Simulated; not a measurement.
**⁴⁹Ti nuclear quadrupole resonance in Ti₆Ge₅ at a changed volume**

Cell: a measured structure from the Crystallography Open Database (COD), relaxed with PBE at fixed cell and then changed (volume scaled by 1.06, ions relaxed).

Space group Ibam (No. 72); a = 8.1100, b = 17.2468, c = 5.3356 Å.

| site | Wyckoff | site symmetry | x | y | z |
| --- | --- | --- | --- | --- | --- |
| Ti1 | 8j | ..m | 0.1125 | 0.1413 | 0.0000 |
| Ti5 | 8j | ..m | 0.2417 | 0.4375 | 0.0000 |
| Ti9 | 8g | .2. | 0.5000 | 0.8084 | 0.2500 |
| Ge13 | 8j | ..m | 0.3001 | 0.2896 | 0.0000 |
| Ge17 | 8j | ..m | 0.4020 | 0.0686 | 0.0000 |
| Ge21 | 4a | 222 | 0.0000 | 0.0000 | 0.7500 |

One atom of each set is listed; the run and its k-mesh use a cell of 22 atoms with edges of 9.90, 9.90, 9.90 Å.

The numbers come from a DFT calculation (PBE, plane waves and PAW, scalar-relativistic, 420 eV cutoff, Γ-centred 8×8×8 k-points, Fermi–Dirac smearing 0.05 eV).

⁴⁹Ti: I = 7/2, Q = 247.0 mb (year-2017 value). Static lattice, zero field.

Question: At which frequencies do the ⁴⁹Ti NQR lines lie?

Answer: For I = 7/2 and η = 0 the lines are |C_Q|/14 times 1, 2 and 3; η shifts the lowest up most. At large η the states mix, and weaker lines appear at sums of the main ones; lines under 5 % of the strongest are left out.

```
site  atoms  V_zz (10²¹ V/m²)  C_Q (MHz)     η  line frequencies (MHz)
 Ti1      4              2.04       12.2  0.58  1.58, 1.60, 2.53, 3.17
 Ti5      4             -2.44      -14.6  0.63  1.90, 1.99, 3.00, 3.89
 Ti9      4             -3.28      -19.6  0.85        2.57, 3.33, 3.87
```

Question: And for 47Ti (I = 5/2, Q = 302.0 mb) on Ti9?

Answer: C_Q scales with Q to -24.0 MHz, with lines at 5.74, 6.50, 12.2 MHz.

With no gap above 0.1 eV, as in a metal, the gradients converge slowly in k; expect changes of a tenth or more on a denser mesh. At this changed cell the PBE pressure is -6 GPa.

Timing: a run of the calculation behind this (22 atoms in its input) took 6.7 min of wall time on 4 threads of Arm Neoverse V1, with a peak memory of 5.1 GiB. Launch command: `dft run input.yaml --threads 4 --pin off --max-ram 8192MiB --backend cpu --events-out ev --progress --plain --runs-dir out`. The host was shared with other jobs. The program was a development build.
